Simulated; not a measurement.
Input for the program (plane-wave DFT, PAW):

```yaml
crystal:
  lattice:
    - [15.0, 0.0, 0.0]
    - [0.0, 15.5, 0.0]
    - [0.0, 0.0, 16.0]
  atoms:
    - { symbol: Mo, position: [0.5014835211, 0.4989027168, 0.4612588749], spin: 3.0 }
    - { symbol: Cl, position: [0.6369646806, 0.5008087349, 0.5117212184] }
    - { symbol: Cl, position: [0.4321053539, 0.6152692799, 0.5149969407] }
    - { symbol: Cl, position: [0.4294464444, 0.3850192684, 0.5120229659] }
  symmetry: { detect: false }
basis:
  ecutwfc: 420
kpoints:
  mp_grid: { grid: [1, 1, 1] }
hamiltonian:
  xc: pbesol
scf:
  occupations: { method: gaussian, width: 0.005 }
output:
  forces: true
  eigenvalues: true
  populations: true
magnetization:
  spin_polarized: true
relax:
  adjacent_minimum: "off"
  f_tol: 0.01
  max_steps: 80
```

It can be run as
```bash
dft run input.yaml --threads 4 --pin off --backend cpu --events-out ev --progress --plain --runs-dir out  # memory cap (--max-ram) not shown
```

Method: DFT PBEsol, scalar-relativistic, plane waves, PAW.

From the run's log, abridged (final results; tables in files aren't shown):

```
SCF converged after 2 iterations
Magnetization: 3.0000 μB (19.0000 up, 16.0000 down)
Absolute magnetization: 3.2113 μB (∫|ρ↑−ρ↓|, with the PAW one-centre terms)
Spin contamination: 0.0149 ħ² per cell (⟨S²⟩ above its minimum at these occupations)
Per-site moments (μB) at R_I (Å): [(1.66042663, 0.91814132), (0.02882507, 0.91814333), (0.02881121, 0.91814574), (0.02882691, 0.91814132)]
Free energy (F): -8080.882463 eV
Harris-Foulkes:  -8080.882463 eV  (|F-HF|=3.06e-8)
Internal energy: -8080.882463 eV  (E = F + TS)
E sigma→0 (E₀):  -8080.882463 eV
Fermi energy:    -4.560641 eV
--- Per-component energies (eV) ---
  E_band       = -675.256886
  E_kinetic    = 919.070359
  E_local      = -7975.115277  (includes V_loc(G=0)·N_el)
  E_nonlocal   = 235.155204
  E_hartree    = 3434.282501
  E_xc         = -494.541071
  E_vxc        = -584.592963  (∫ρ·V_xc dr)
  E_paw        = -5070.300984  (= ΣΔE_a)
  E_vpaw       = -138.336288  (= ΣTr[D̂ρ^β])
  E_aug_tail   = 0.000324  (compensation charges beyond the density's cutoff)
  E_ewald      = 870.121884
  E_core_change = 0.444596  (= ΣΔE_core)
  E_smearing   =  0.000000  (= −TS)
--- Forces (eV/Å), atoms counted from 1 ---
  atom   1  Mo    -0.00208411     0.00401337     0.00689582
  atom   2  Cl     0.00135018    -0.00150183    -0.00229164
  atom   3  Cl     0.00025090    -0.00065660    -0.00228315
  atom   4  Cl     0.00049792    -0.00190320    -0.00228948
--- Band table (eV) ---
  k-point 0 ↑: bands = ["-67.0010", "-41.3727", "-41.3725", "-40.9540", "-20.6140", "-20.3578", "-20.3574", "-10.1384", "-10.0071", "-10.0060", "-8.9715", "-8.9705", "-8.5847", "-8.5840", "-8.4294", "-8.0851", "-5.8586", "-5.2360", "-5.2348", "-3.8865", "-3.8840", "-0.6861", "-0.4828"]
  k-point 0 ↓: bands = ["-65.5086", "-40.0379", "-40.0379", "-38.6924", "-20.5496", "-20.2926", "-20.2922", "-9.9241", "-9.7021", "-9.7010", "-8.5487", "-8.5481", "-8.4882", "-8.4874", "-8.2186", "-8.0919", "-3.5398", "-3.4057", "-3.4050", "-3.1243", "-3.1220", "-0.4247", "0.2882"]
--- Relaxed structure (6 steps of the walk, 6 accepted, 0 SCFs on fresh bases) ---
  F+E_penalty+E_count = -8080.88246344 eV   max|allowed force component| = 6.888e-3 eV/Å
  atoms:
    - { symbol: Mo, position: [0.50001679, 0.49996514, 0.49969084] }
    - { symbol: Cl, position: [0.64840162, 0.49950648, 0.49912960] }
    - { symbol: Cl, position: [0.42634391, 0.62459424, 0.50196796] }
    - { symbol: Cl, position: [0.42523766, 0.37593412, 0.49921158] }
--- Löwdin populations: 4 sites ---
  site symbol q [e]    m [muB]
     0     Mo     13.1450     2.7762
     1     Cl      7.2236     0.0564
     2     Cl      7.2234     0.0564
     3     Cl      7.2236     0.0564
  spilling = 0.005266 (of n_electrons = 35.000000)
```

The relaxation met its thresholds.

Timing: the PBEsol relaxation behind this (4 atoms in its input) took 38 s (wall time) on 4 threads (processor not recorded). The program was a development build.
